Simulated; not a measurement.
# RbIO₃: rattling a relaxed structure

The structure comes from a generated guess, relaxed at this level; another structure or a mixture of phases may lie lower.

Level of theory: DFT PBE, scalar-relativistic, plane waves, PAW. Plane waves to 420 eV, a k mesh through Γ of 6×6×6 on the computed 5-atom cell and Gaussian smearing (0.02 eV); no spin polarisation.

The cell below (5 atoms, space group R3m (No. 160)) is relaxed within its symmetry.

```yaml
crystal:
  lattice:
    - [3.24128, 1.87135, 2.75353]
    - [-3.24128, 1.87135, 2.75353]
    - [0.00000, -3.74271, 2.75353]
  atoms:
    - { symbol: Rb, position: [0.03349, 0.03349, 0.03349] }
    - { symbol: I, position: [0.54089, 0.54089, 0.54089] }
    - { symbol: O, position: [0.49747, 0.93388, 0.49747] }
    - { symbol: O, position: [0.93388, 0.49747, 0.49747] }
    - { symbol: O, position: [0.49747, 0.49747, 0.93388] }
```

For the test a repeat of it with 10 atoms (edges 4.65, 4.65, 9.29 Å) was strained at random (σ = 1.5 % a component), the atoms were moved at random (σ = 0.15 Å), and all was relaxed again on a coarse 4×4×2 mesh (in the run’s order of axes) with 0.10 eV smearing, with no symmetry imposed.

Spin–orbit coupling, which can matter for I, is left out.

**Question.** Does it come back?

**Answer.** It returns, within 1 meV/atom of the unmoved cell on that mesh and with the same symmetry when read at 0.1 Å (Cm at 0.01 Å, so small strains and shifts remain). So it is stable against the distortions that fit this cell and that this random move excites. Modes that don't fit the cell aren't tested.

Wall-clock times, where recorded: PBE single point (10 atoms), 10 s; PBE cell relaxation (2 runs, 5 to 10 atoms), 39 s to 2.3 min each. They ran on one thread of Arm Neoverse V2. Launch command: `dft run input.yaml --threads 1 --pin off --max-ram 2560MiB --backend cpu --events-out ev --progress --plain --runs-dir out`. Each time covers all that its run computed. The hosts were shared, and the program was a development build.
